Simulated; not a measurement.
## Relaxing bismuth (A15)

All numbers below come from DFT, LDA (PW92), plane waves (420 eV) with PAW, scalar-relativistic. (PAW data from PBE, frozen cores regenerated.)

k-point mesh 4×4×4, Fermi-Dirac smearing 0.1 eV, no spin polarisation. Cell and atoms relax.

Starting structure:

```yaml
crystal:
  lattice:
    - [6.3396140996, 0.0, 0.0]
    - [0.0, 6.3396140996, 0.0]
    - [0.0, 0.0, 6.3396140996]
  atoms:
    - { symbol: Bi, position: [0.0, 0.0, 0.0] }
    - { symbol: Bi, position: [0.5, 0.5, 0.5] }
    - { symbol: Bi, position: [0.25, 0.0, 0.5] }
    - { symbol: Bi, position: [0.75, 0.0, 0.5] }
    - { symbol: Bi, position: [0.5, 0.25, 0.0] }
    - { symbol: Bi, position: [0.5, 0.75, 0.0] }
    - { symbol: Bi, position: [0.0, 0.5, 0.25] }
    - { symbol: Bi, position: [0.0, 0.5, 0.75] }
hamiltonian:
  xc: lda
  pseudopotentials:
    kind: paw
    paw:
      Bi: "pseudopotentials/Bi.paw"
basis:
  ecutwfc: 420
  fft_grid_basis: typed
kpoints:
  mp_grid: { grid: [4, 4, 4], shift: [0, 0, 0] }
magnetization:
  spin_polarized: false
scf:
  occupations: { method: fermi_dirac, width: 0.1 }
relax:
  max_steps: 60
  f_tol: 0.01
  cell: {}
```

**Question.** The pressure at the start is -2.9 GPa. By how much does the volume change?

**Answer.** From 31.85 to 30.15 Å³ per atom, -5.3 %. The final cell has a = 6.225 Å.

**Question.** How much energy does the relaxation gain?

**Answer.** 16.2 meV per atom.

Path of the relaxation (the plane waves are chosen anew near the end, which can shift the energy a little):

```csv
step,E − E(final) (meV/atom),V (Å³/atom),P (GPa),max force (eV/Å)
0,16.22,31.849,-2.91,0.000
1,4.50,29.280,1.88,0.000
2,-0.23,30.237,-0.18,0.000
3,-0.29,30.148,0.00,0.000
4,0.00,30.148,0.00,0.000
```

Run time: the run behind this (8 atoms in its input) took 39 s of wall time on 2 threads (processor not recorded). The program was a development build.
